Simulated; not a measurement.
A calculation with the unnamed code. Plane-wave DFT: natural occupations of the f shells on orthogonalised atomic orbitals at the end of the run, rising, by spin; atoms or cell relaxed as the task says.

```
cell
1.0
     0.0000    9.0566    0.0000
    -9.0566    0.0000    0.0000
     0.0000    0.0000    9.3690
Ce Te
8 15
Direct
  0.5000 0.2500 0.2753
  0.0014 0.2519 0.2768
  0.5000 0.7500 0.2753
  0.0000 0.7500 0.2753
  0.2488 0.0032 0.7233
  0.7480 0.9951 0.7176
  0.2517 0.4988 0.7239
  0.7534 0.4960 0.7275
  0.5060 0.2440 0.6294
  0.9940 0.7560 0.6294
  0.5060 0.7561 0.6294
  0.2560 0.9939 0.3706
  0.7440 0.9940 0.3706
  0.2561 0.5062 0.3620
  0.7439 0.5060 0.3706
  0.9941 0.5059 0.9999
  0.5058 0.5000 0.0064
  0.0000 0.9942 0.9936
  0.5000 0.0000 0.0000
  0.2559 0.2441 0.9999
  0.7442 0.2500 0.9936
  0.2500 0.7558 0.0064
  0.7500 0.7500 0.0000
```

Starting moments (μB): Ce number 1 1.26, Ce number 2 1, Ce number 3 1.26, Ce number 4 1.26, Ce number 5 1.26, Ce number 6 1.26, Ce number 7 1, Ce number 8 1.26; others 0.

- cell charge: 0 e
- spin: collinear
- scf start: searched state
- lower state search: off
- functional: PBE
- wave cutoff: 420 eV
- k mesh: 3, 3, 2
- k shift: 0, 0, 0.5 mesh steps
- gaussian smearing: 0.05 eV
- task: relax atoms

```
hubbard element  hubbard shell  hubbard u eff (eV)
             Ce              f                 4.5
```

Task: How are the f shells occupied at the end?

Result: 

| shell atom | shell element | shell spin | shell occupation 1 (e) | shell occupation 2 (e) | shell occupation 3 (e) | shell occupation 4 (e) | shell occupation 5 (e) | shell occupation 6 (e) | shell occupation 7 (e) |
| --- | --- | --- | --- | --- | --- | --- | --- | --- | --- |
| 1 | Ce | up | 0.01 | 0.01 | 0.01 | 0.01 | 0.01 | 0.01 | 1 |
| 1 | Ce | down | 0 | 0 | 0.01 | 0.01 | 0.01 | 0.01 | 0.01 |
| 2 | Ce | up | 0.01 | 0.01 | 0.01 | 0.01 | 0.01 | 0.01 | 1 |
| 2 | Ce | down | 0 | 0 | 0 | 0.01 | 0.01 | 0.01 | 0.01 |
| 3 | Ce | up | 0.01 | 0.01 | 0.01 | 0.01 | 0.01 | 0.01 | 1 |
| 3 | Ce | down | 0 | 0 | 0.01 | 0.01 | 0.01 | 0.01 | 0.01 |
| 4 | Ce | up | 0.01 | 0.01 | 0.01 | 0.01 | 0.01 | 0.01 | 1 |
| 4 | Ce | down | 0 | 0 | 0.01 | 0.01 | 0.01 | 0.01 | 0.01 |
| 5 | Ce | up | 0 | 0.01 | 0.01 | 0.01 | 0.01 | 0.01 | 1 |
| 5 | Ce | down | 0 | 0 | 0.01 | 0.01 | 0.01 | 0.01 | 0.01 |
| 6 | Ce | up | 0 | 0.01 | 0.01 | 0.01 | 0.01 | 0.01 | 1 |
| 6 | Ce | down | 0 | 0 | 0.01 | 0.01 | 0.01 | 0.01 | 0.01 |
| 7 | Ce | up | 0 | 0.01 | 0.01 | 0.01 | 0.01 | 0.01 | 1 |
| 7 | Ce | down | 0 | 0 | 0.01 | 0.01 | 0.01 | 0.01 | 0.01 |
| 8 | Ce | up | 0 | 0.01 | 0.01 | 0.01 | 0.01 | 0.01 | 1 |
| 8 | Ce | down | 0 | 0 | 0.01 | 0.01 | 0.01 | 0.01 | 0.01 |

Caveats: bands were filled unevenly over the k points at some point of the run; occupations loosely converged; open f or d shells may hold a state above the lowest; the supercell is small; a known weakness of the program can leave open 4f or 5f shells on a higher state.

Wall times: PBE+U cell relaxation (2 runs, 6 atoms), 18 to 21 s each; PBE+U single point (24 atoms), 39 s; PBE+U relaxation (23 atoms), 10 min. They ran on 8 threads of Intel Xeon 6975P-C (Granite Rapids). Launch command: `dft run input.yaml --threads 8 --pin off --max-ram 14336MiB --backend cpu --events-out ev --progress --plain --runs-dir out`. This isn't a like-for-like benchmark. The hosts were shared, and the program was a development build.
